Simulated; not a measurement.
Input and command of a calculation (plane waves; scalar-relativistic PAW potentials unless the input names others):

```yaml
crystal:
  lattice:
    - [5.5362038996, 0.0, 0.0]
    - [-2.7681019498, 4.7944932176, 0.0]
    - [0.0, 0.0, 3.1610330417]
  atoms:
    - { symbol: Na, position: [0.3333333333, 0.6666666667, 0.5] }
    - { symbol: Na, position: [0.6666666667, 0.3333333333, 0.5] }
    - { symbol: In, position: [0.0, 0.0, 0.0] }
basis:
  ecutwfc: 420
kpoints:
  mp_grid: { grid: [12, 12, 16] }
hamiltonian:
  xc: lda+u
scf:
  occupations: { method: gaussian, width: 0.1 }
  max_iter: 60
output:
  forces: true
  eigenvalues: true
  stress: true
```

```bash
dft run input.yaml --threads 1 --pin off --max-ram 2560MiB --backend cpu --events-out ev --progress --plain --runs-dir out
```

What will the program do with this input?

The program refuses it, because of an unknown functional (hamiltonian.xc: "pbe" → "lda+u"). With the sound run's settings it is accepted.

Abridged log:
```
Error: YAML parse error: error: line 15 column 7: hamiltonian.xc: unknown variant `lda+u`, expected one of `lda`, `lda-pw`, `pw92`, `pbe`, `pbesol`, `rpbe`, `revpbe`, `blyp`, `pbe0`, `revpbe0`, `b3lyp`, `b3lyp5`, `hse06`, `wpbeh`, `hiss`, `lc_wpbe`, `cam_b3lyp`, `hf`, `r2scan`, `r2scanh`, `r2scan0`, `r2scan50`
  --> <input>:15:7
   |
13 |   mp_grid: { grid: [12, 12, 16] }
14 | hamiltonian:
15 |   xc: lda+u
   |       ^ hamiltonian.xc: unknown variant `lda+u`, expected one of `lda`, `lda-pw`, `pw92`, `pbe`, `pbesol`, `rpbe`, `revpbe`, `blyp`, `pbe0`, `revpbe0`, `b3lyp`, `b3lyp5`, `hse06`, `wpbeh`, `hiss`, `lc_wpbe`, `cam_b3lyp`, `hf`, `r2scan`, `r2scanh`, `r2scan0`, `r2scan50`
16 | scf:
17 |   occupations: { method: gaussian, width: 0.1 }
   |
```